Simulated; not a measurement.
**TiSSe (Janus 2H monolayer) from LDA to hybrids**

All numbers come from an electronic-structure code. These are computed values for a non-magnetic cell that may be hypothetical; none is a measurement.

The cell is a free-standing Janus 2H monolayer of TiSSe; cell and atoms were relaxed with r2SCAN. In-plane lattice: a = 3.422 Å, b = 3.422 Å, γ = 120.0°; thickness between the outer nuclei 3.09 Å. Ti has 3 S at 2.43 Å and 3 Se at 2.59 Å; S has 3 Ti at 2.43 Å; Se has 3 Ti at 2.59 Å.

```
CELL_PARAMETERS angstrom
3.42235 0.00000 0.00000
-1.71117 2.96384 0.00000
0.00000 0.00000 30.78627
ATOMIC_POSITIONS crystal
Ti 0.33333 0.66667 0.29517
S 0.66667 0.33333 0.34107
Se 0.66667 0.33333 0.24077
```
Periodic in the plane only; c spans the vacuum.

Relaxed lattice by functional, symmetry kept:
```json
{"functional": "PBE", "k mesh": "12×12×1", "a (Å)": "3.420", "thickness (Å)": "3.12"}
{"functional": "r2SCAN", "k mesh": "12×12×1", "a (Å)": "3.422", "thickness (Å)": "3.09"}
{"functional": "PBEsol", "k mesh": "12×12×1", "a (Å)": "3.361", "thickness (Å)": "3.11"}
{"functional": "LDA", "k mesh": "12×12×1", "a (Å)": "3.326", "thickness (Å)": "3.09"}
{"functional": "HSE06", "k mesh": "6×6×1", "a (Å)": "3.410", "thickness (Å)": "3.07"}
```

On this one geometry the levels give:
```
  level   k mesh  gap (eV)      kind           edges  least direct gap (eV)        rough cost
    LDA  12×12×1      0.55  indirect  Γ → Γ–M (0.81)                   0.92   19 core-seconds
    PBE  12×12×1      0.64  indirect  Γ → Γ–M (0.80)                   1.02   26 core-seconds
PBE+SOC  12×12×1      0.58  indirect  Γ → Γ–M (0.81)                   0.95  110 core-seconds
 r2SCAN  12×12×1      0.93  indirect  Γ → Γ–M (0.81)                   1.30   50 core-seconds
r2SCANh    6×6×1      1.52  indirect  Γ → Γ–M (0.81)                   1.93   14 core-minutes
  HSE06    6×6×1      1.48  indirect  Γ → Γ–M (0.90)                   1.90    8 core-minutes
   PBE0    6×6×1      2.18  indirect  Γ → Γ–M (0.90)                   2.60    9 core-minutes
```
PBE, PBE+SOC: smearing of 0.02 eV; the others have fixed occupations.
Wave cutoffs: 420 eV, 500 eV (r2SCAN, r2SCANh).
Points off the special ones are mesh points or PBE's searched band edges, reused at the other levels. Run but not listed, since they were read on a mesh alone, on too coarse a mesh, or into states of the vacuum: LC-ωPBE.
Costs come from shared machines and give only the order; PBE's includes the band path. The runs had 4 threads of Arm Neoverse V1, with other jobs on the host.

HSE06 gives an indirect gap of 1.48 eV, from Γ to Γ–M (0.90 of the way from Γ); the least direct gap is 1.90 eV at M. Spin-orbit coupling changes the PBE gap by -0.06 eV, to 0.58 eV.

r2SCAN covers 35 % of the step from PBE to HSE06, while HSE06 needs about 9 times r2SCAN's rough cost (on a coarser mesh). Spin-orbit coupling moves the least or the direct gap by up to 0.07 eV, so it is at the margin where a tenth of an eV counts. Among these functionals the gap stays indirect.

Only the levels marked +SOC include spin-orbit coupling.

The meshes of the hybrids are coarse, so their gaps aren't converged to the digits shown.
